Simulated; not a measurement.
One slab under several functionals: hcp Ti (0001), 5 layers

All-electron LAPW, scalar-relativistic, no spin–orbit coupling; no spin polarisation. Each functional has its own bulk lattice constant and relaxed 1×1 slab, with 16 to 20 Å of vacuum and a dipole correction.

```tsv
functional	area (Å²)	γ (J/m²)	Φ (eV)	Δd12 (%)
LDA	7.10	2.23	4.67	-6.6
PBEsol	7.29	?	4.54	-6.9
PBE	7.49	?	4.45	-7.2
r²SCAN	7.47	2.20	4.54	-6.7
```

What belongs in the row "PBE", column "γ (J/m²)"?

1.97.

Fill in "γ (J/m²)" for the row "PBEsol".

2.16.

Run times: 12 timed runs behind this (inputs of 2 to 5 atoms) took 4 to 95 s of wall time each (median 29 s), on 2 threads of various Arm Neoverse and Intel Xeon processors. The hosts were shared, and the program was a development build.
